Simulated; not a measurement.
**Boltzmann transport of Si3O at constant τ**

Theory: DFT PBE, scalar-relativistic, plane waves, PAW. Settings: 420 eV plane-wave cutoff, Γ-centred 12×12×12 mesh, Fermi-Dirac smearing of 0.15 eV. No spin polarisation.

Relaxed structure:
```
CELL_PARAMETERS angstrom
2.76965 1.59906 3.89190
-2.76965 1.59906 3.89190
0.00000 -3.19812 3.89190
ATOMIC_POSITIONS crystal
Si 0.02064 0.47936 0.75000
Si 0.75000 0.02064 0.47936
Si 0.47936 0.75000 0.02064
Si 0.97936 0.52064 0.25000
Si 0.25000 0.97936 0.52064
Si 0.52064 0.25000 0.97936
O 0.50000 0.50000 0.50000
O 0.00000 0.00000 0.00000
```

The cell was built by swapping an element in a database structure (itself possibly hypothetical) and relaxing; it need not be the stable form of this composition. In a metal these results depend on the k mesh and the smearing. Spin polarisation was left out, and a magnetic state may lie lower. A semilocal functional can close a gap that the real compound has.

Constant relaxation time and rigid bands. The levels are interpolated over the whole zone and filled by a Fermi function at the stated temperature, with the chemical potential set by the electron count. Seebeck coefficients of a few μV/K are small differences and uncertain even in sign.

(1) Give the Drude plasma energies, the density of states at the chemical potential and σ/τ at 300 K.

(2) And the Seebeck coefficient (μV/K)?

Answers

(1)
- Plasma energy xx, yy, zz: 5.85, 5.85, 5.22 eV
- Density of states (thermally broadened): 2.60 states/eV/cell
- Conductivity over τ, xx, yy, zz: 7.0, 7.0, 5.6 ×10²⁰ (Ω·m·s)⁻¹

(2)
| T (K) | Sxx | Syy | Szz |
| --- | --- | --- | --- |
| 300 | -0.2 | -0.2 | -1.9 |
| 600 | 3.8 | 3.8 | -2.6 |
| 900 | 6.2 | 6.2 | -4.3 |

Cost: 1 run of about 15 core-minutes, on Arm Neoverse V1 (shared hosts).